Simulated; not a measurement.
A relaxation computed with an electronic-structure code, from input to last step.

```yaml
crystal:
  lattice:
    - [3.7364275771, 0.0, 0.0]
    - [-1.8682137885, 3.2358412011, 0.0]
    - [0.0, 0.0, 9.2634208511]
  atoms:
    - { symbol: Ca, position: [0.0, 0.0, 0.0] }
    - { symbol: Ca, position: [0.0, 0.0, 0.5] }
    - { symbol: Mg, position: [0.3333333333, 0.6666666667, 0.75] }
    - { symbol: Mg, position: [0.6666666667, 0.3333333333, 0.25] }
    - { symbol: B, position: [0.3333333333, 0.6666666667, 0.25] }
    - { symbol: B, position: [0.6666666667, 0.3333333333, 0.75] }
basis:
  ecutwfc: 420
kpoints:
  mp_grid: { grid: [6, 6, 2] }
hamiltonian:
  xc: pbe
scf:
  occupations: { method: gaussian, width: 0.1 }
  lower_state_search: "off"
output:
  forces: true
  stress: true
  eigenvalues: true
relax:
  adjacent_minimum: "off"
  f_tol: 0.04
  max_steps: 70
  cell: { stress_tol: 0.4 }
```

```bash
dft run input.yaml --threads 1 --pin off --max-ram 2560MiB --backend cpu --events-out ev --progress --plain --runs-dir out
```

Method: DFT PBE, scalar-relativistic, plane waves, PAW.

Of 7 frames 6 are shown, positions in Å and forces in eV/Å; the SCF threshold varies from step to step. Steps run on the plane waves of an earlier cell, with a Pulay correction in the pressure. The basis is chosen afresh for the last frame, the zero of the energies, and at times for earlier ones too; energy and pressure can step there, also at an unchanged geometry. Where two frames share a geometry here, they differ by under 2 meV/atom and 0.3 GPa.

```xyz
6
Lattice="3.7364 0.0000 0.0000 -1.8682 3.2358 0.0000 0.0000 0.0000 9.2634" Properties=species:S:1:pos:R:3:forces:R:3 pbc="T T T" step=1 free_energy_over_end_meV_per_atom=164.78 pressure_GPa=7.96
Ca    0.0000    0.0000    0.0000    0.0000    0.0000    0.0000
Ca    0.0000    0.0000    4.6317    0.0000    0.0000    0.0000
Mg    0.0000    2.1572    6.9476    0.0000    0.0000    0.0000
Mg    1.8682    1.0786    2.3159    0.0000    0.0000    0.0000
B     0.0000    2.1572    2.3159    0.0000    0.0000    0.0000
B     1.8682    1.0786    6.9476    0.0000    0.0000    0.0000
6
Lattice="3.9157 0.0000 0.0000 -1.9578 3.3911 0.0000 0.0000 0.0000 8.8375" Properties=species:S:1:pos:R:3:forces:R:3 pbc="T T T" step=2 free_energy_over_end_meV_per_atom=55.04 pressure_GPa=2.82
Ca    0.0000    0.0000    0.0000    0.0000    0.0000    0.0000
Ca    0.0000    0.0000    4.4187    0.0000    0.0000    0.0000
Mg    0.0000    2.2607    6.6281    0.0000    0.0000    0.0000
Mg    1.9578    1.1304    2.2094    0.0000    0.0000    0.0000
B     0.0000    2.2607    2.2094    0.0000    0.0000    0.0000
B     1.9578    1.1304    6.6281    0.0000    0.0000    0.0000
6
Lattice="4.0204 0.0000 0.0000 -2.0102 3.4818 0.0000 0.0000 0.0000 8.5204" Properties=species:S:1:pos:R:3:forces:R:3 pbc="T T T" step=3 free_energy_over_end_meV_per_atom=20.55 pressure_GPa=0.91
Ca    0.0000    0.0000    0.0000    0.0000    0.0000    0.0000
Ca    0.0000    0.0000    4.2602    0.0000    0.0000    0.0000
Mg    0.0000    2.3212    6.3903    0.0000    0.0000    0.0000
Mg    2.0102    1.1606    2.1301    0.0000    0.0000    0.0000
B     0.0000    2.3212    2.1301    0.0000    0.0000    0.0000
B     2.0102    1.1606    6.3903    0.0000    0.0000    0.0000
6
Lattice="4.1126 0.0000 0.0000 -2.0563 3.5616 0.0000 0.0000 0.0000 8.0639" Properties=species:S:1:pos:R:3:forces:R:3 pbc="T T T" step=4 free_energy_over_end_meV_per_atom=1.90 pressure_GPa=0.19
Ca    0.0000    0.0000    0.0000    0.0000    0.0000    0.0000
Ca    0.0000    0.0000    4.0319    0.0000    0.0000    0.0000
Mg    0.0000    2.3744    6.0479    0.0000    0.0000    0.0000
Mg    2.0563    1.1872    2.0160    0.0000    0.0000    0.0000
B     0.0000    2.3744    2.0160    0.0000    0.0000    0.0000
B     2.0563    1.1872    6.0479    0.0000    0.0000    0.0000
6
Lattice="4.1126 0.0000 0.0000 -2.0563 3.5616 0.0000 0.0000 0.0000 8.0639" Properties=species:S:1:pos:R:3:forces:R:3 pbc="T T T" step=5 free_energy_over_end_meV_per_atom=0.40 pressure_GPa=0.27
Ca    0.0000    0.0000    0.0000    0.0000    0.0000    0.0000
Ca    0.0000    0.0000    4.0319    0.0000    0.0000    0.0000
Mg    0.0000    2.3744    6.0479    0.0000    0.0000    0.0000
Mg    2.0563    1.1872    2.0160    0.0000    0.0000    0.0000
B     0.0000    2.3744    2.0160    0.0000    0.0000    0.0000
B     2.0563    1.1872    6.0479    0.0000    0.0000    0.0000
6
Lattice="4.1288 0.0000 0.0000 -2.0644 3.5756 0.0000 0.0000 0.0000 7.9986" Properties=species:S:1:pos:R:3:forces:R:3 pbc="T T T" step=7 free_energy_over_end_meV_per_atom=0.00 pressure_GPa=0.12
Ca    0.0000    0.0000    0.0000    0.0000    0.0000    0.0000
Ca    0.0000    0.0000    3.9993    0.0000    0.0000    0.0000
Mg    0.0000    2.3837    5.9989    0.0000    0.0000    0.0000
Mg    2.0644    1.1919    1.9996    0.0000    0.0000    0.0000
B     0.0000    2.3837    1.9996    0.0000    0.0000    0.0000
B     2.0644    1.1919    5.9989    0.0000    0.0000    0.0000
```

The start puts this composition into another compound's structure type, which needn't suit it. At the end the space group is P6_3/mmc (tolerance 0.05 Å).

The run took 18 s on 1 thread of Arm Neoverse V2, with other jobs on the host, peak memory 0.37 GiB.

The k mesh is coarse.